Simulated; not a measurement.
input.yaml

```yaml
crystal:
  lattice:
    - [3.7492805266, 0.0, 0.0]
    - [-1.8746402633, 3.2469721819, 0.0]
    - [0.0, 0.0, 12.6107863455]
  atoms:
    - { symbol: Pr, position: [1.0, 0.0, 0.0], spin: 2.391 }
    - { symbol: Pr, position: [1.0, 0.0, 0.5], spin: 2.391 }
    - { symbol: Pr, position: [0.3333333333, 0.6666666667, 0.75], spin: -2.415 }
    - { symbol: Pr, position: [0.6666666667, 0.3333333333, 0.25], spin: -2.415 }
hamiltonian:
  xc: rpbe
  pseudopotentials:
    kind: paw
    paw:
      Pr: "pseudopotentials/Pr.paw"
basis:
  ecutwfc: 420
  fft_grid_basis: typed
kpoints:
  mp_grid: { grid: [13, 13, 4], shift: [0, 0, 0] }
magnetization:
  spin_polarized: true
scf:
  occupations: { method: fermi_dirac, width: 0.05 }
output:
  stress: true
```

and its output:

```
band count auto-derived: 59 (N_el = 52.0; filled up to band 26; 37 by the electrons, moments and atoms)
Engine: dft, x86_64-unknown-linux-gnu
Pseudopotentials: kind: paw
Pseudopotential: Pr, paw, valence charge 13, recommended cutoff 420 eV (normal) 
Functional definition: RPBE
  parameter kappa = 0.804
  parameter beta = 0.06672455060314922
  exchange = rpbe_x(kappa = kappa, mu = beta*pi^2/3)
  correlation = pbe_c(beta = beta)
Crystal: 4 atoms, lattice volume = 153.521 Å³
Basis set: ecut = 420 eV, 3019 PW (Γ)
Bands: 59, of which v1, the nominal top of the filled ones, is band 26 counted from 1 (25 counted from 0)
Symmetry: 24 space group operations
Space group: P63/mmc (ITA 194), of the structure as read, at distance tolerance 5.4e-5 Å
Magnetic group: BNS 194.263 (UNI 1493), of the structure as read, at distance tolerance 5.4e-5 Å
k-points: 63 of 676
Non-local potential: Pr, projectors of the file, l = 0: 3, l = 1: 2, l = 2: 2, l = 3: 3
PAW form: soft (Blöchl's): semilocal exchange-correlation on the pseudo side does not see the compensation charge
PAW frozen core: Pr, regenerated for the run's functional, and the local potential with it (the file was generated under x = pbe(κ = 0.804, μ = 0.2195149727645171), c = pbe(β = 0.06672455060314922))
PAW one-centre angular grid: Pr, 590 points (default); XC on 64 Gauss nodes
Initial density: superposition of atomic densities (chi_scale 0.1, normalization cell)
Starting moments: Σ|m| = 9.612 μB on 4 of 4 sites
Initial wavefunctions: pseudopotential atomic-orbital guess
Functional: x = rpbe, c = pbe(β = 0.06672455060314922)
iter 1 solved again at ethr=3.27e-4 eV; its pass at ethr=3.10e-3 eV (dr2=1.70e-1 eV) is discarded
SCF iter   1: F=—  HF=-27774.907226 eV  |F-HF|=—  |Δ(HF+E_count)|=         —  Δρ=3.15e-2 (↑3.15e-2 ↓3.15e-2)  dr2=1.73e-1  dr2_m=1.35e0  M=-0.081 μB ∫|m|=9.268 μB  β_m=0.30  ethr=3.27e-4  ⟨swp⟩=2.1  Hψ=32719  notcnv=0
Mixer restart at iter 1: flushing history
spin=Collinear: Kerker preconditioning applied to the charge; magnetization (m = ρ↑ − ρ↓) channel mixes plain (no charge-response kernel on spin).
SCF iter   2: F=—  HF=-27775.714804 eV  |F-HF|=—  |Δ(HF+E_count)|=         —  Δρ=2.41e-2 (↑2.41e-2 ↓2.41e-2)  dr2=5.91e-2  dr2_m=7.83e-1  M=-0.072 μB ∫|m|=9.436 μB  β_m=0.30  ethr=3.27e-4  ⟨swp⟩=2.0  Hψ=14859  notcnv=0
...
Free energy (F): -27777.739700 eV
Harris-Foulkes:  -27777.739700 eV  (|F-HF|=3.73e-9)
Internal energy: -27777.547368 eV  (E = F + TS)
E sigma→0 (E₀):  -27777.643534 eV
Entropy (-TS):   -0.192332 eV (-48.083 meV/atom)
Fermi energy:    10.704939 eV
--- Per-component energies (eV) ---
  E_band       = -160.962009
  E_kinetic    = 1347.808605
  E_local      = -2651.346360  (includes V_loc(G=0)·N_el)
  E_nonlocal   = 282.484549
  E_hartree    = 922.331701
  E_xc         = -881.610006
  E_vxc        = -962.505803  (∫ρ·V_xc dr)
  E_paw        = -22629.974793  (= ΣΔE_a)
  E_vpaw       = -22.066902  (= ΣTr[D̂ρ^β])
  E_aug_tail   = -0.000000  (compensation charges beyond the density's cutoff)
  E_ewald      = -4166.889608
  E_core_change = -0.351456  (= ΣΔE_core)
  E_smearing   = -0.192332  (= −TS)
  E_closure    = 0.000000  (closes the sum)
  Σ components = -27777.739700   (vs F -27777.739700, Δ=0.00e0)
--- Stress (GPa, compression-positive) ---
       -0.826446      -0.064599       0.006489
       -0.064599      -0.751853      -0.011238
        0.006404      -0.011093      -1.009245
  P = ⅓ Tr σ = -0.8625 GPa (-8.625 kbar)
--- Band table (eV; the first three rows and the last of 378) ---
  k-point 0 ↑: bands = ["-25.3311", "-25.3292", "-24.2297", "-24.2271", "-7.5573", "-7.3809", "-6.9724", "-6.9697", "-6.9657", "-6.9631", "-6.5402", "-6.3213", "-6.0692", "-6.0667", "-6.0616", "-6.0597", "7.2092", "8.2350", "8.7939", "9.1914", "10.2971", "10.3594", "10.4587", "10.5017", "10.6064", "10.6082", "11.2409", "11.2474", "11.3727", "11.4070", "11.4388", "11.4416", "11.4473", "11.6290", "11.6332", "11.9856", "12.0676", "12.1420", "12.1426", "12.1647", "12.2306", "12.2557", "12.2993", "12.3509", "12.4129", "12.4516", "12.4723", "12.4723", "12.5118", "12.5506", "12.5803", "12.6068", "12.8946", "12.9013", "12.9318", "12.9965", "13.0351", "13.0525", "13.1556"]
  k-point 1 ↑: bands = ["-25.3308", "-25.3295", "-24.2293", "-24.2275", "-7.5354", "-7.4120", "-6.9720", "-6.9701", "-6.9653", "-6.9635", "-6.5030", "-6.3494", "-6.0687", "-6.0669", "-6.0615", "-6.0601", "7.3075", "7.9697", "8.9681", "9.1822", "10.3147", "10.3562", "10.4624", "10.4948", "10.6067", "10.6079", "11.2440", "11.2477", "11.4051", "11.4390", "11.4399", "11.4424", "11.4905", "11.6296", "11.6325", "12.0056", "12.0454", "12.1464", "12.1479", "12.1648", "12.2067", "12.2263", "12.2310", "12.3505", "12.4170", "12.4433", "12.4863", "12.4940", "12.5284", "12.5610", "12.6115", "12.6136", "12.8888", "12.8983", "12.9331", "12.9660", "13.0071", "13.0211", "13.0906"]
  k-point 2 ↑: bands = ["-25.3301", "-25.3301", "-24.2284", "-24.2284", "-7.4781", "-7.4781", "-6.9710", "-6.9710", "-6.9644", "-6.9644", "-6.4218", "-6.4218", "-6.0677", "-6.0677", "-6.0610", "-6.0610", "7.5835", "7.5835", "9.1282", "9.1282", "10.3428", "10.3428", "10.4772", "10.4772", "10.6073", "10.6073", "11.2474", "11.2474", "11.4252", "11.4252", "11.4399", "11.4399", "11.6309", "11.6309", "11.7613", "11.7613", "12.1493", "12.1493", "12.1726", "12.1726", "12.1939", "12.1939", "12.2197", "12.2197", "12.4248", "12.4248", "12.4921", "12.4921", "12.5844", "12.5844", "12.6360", "12.6360", "12.8754", "12.8754", "12.9596", "12.9596", "12.9902", "12.9902", "13.0209"]
  k-point 188 ↓: bands = ["-25.2493", "-25.2492", "-24.1472", "-24.1470", "-7.7785", "-7.7512", "-7.3605", "-7.2838", "-7.1912", "-7.1846", "-6.8414", "-6.7687", "-6.3743", "-6.3545", "-6.2959", "-6.2897", "9.2068", "9.3119", "9.5835", "9.8414", "10.0787", "10.3080", "10.4480", "10.4984", "10.6472", "10.6602", "10.6664", "10.7967", "10.9918", "11.1722", "11.2430", "11.3293", "11.3707", "11.3899", "11.4527", "11.4773", "11.5312", "11.6792", "12.0218", "12.0847", "12.1380", "12.1977", "12.1998", "12.2558", "12.2849", "12.3142", "12.3573", "12.5063", "12.7922", "12.8506", "12.8967", "12.9492", "12.9542", "12.9793", "12.9925", "13.1996", "13.5682", "13.7909", "14.7270"]
Error: SIGTERM received: cancelled ahead of the end of the searches for a lower state and the checks behind the self-consistent cycle: the result that stood is reported, with what was made of it, and may lie above the state on which the run would have ended. A resume of goes on from the state saved last, or from a result that was left at `state.next`, and makes the searches and checks that nothing else bars: give the resume the same folder of runs
Name the folder of runs with --runs-dir
```

The calculation hadn't finished when its time ran out.

With an open f shell the SCF can settle in more than one state.

Timing: the RPBE equation of state behind this (4 atoms in its input) was stopped at its time limit after 18 min of wall time on 4 threads (processor not recorded). The program was a development build.
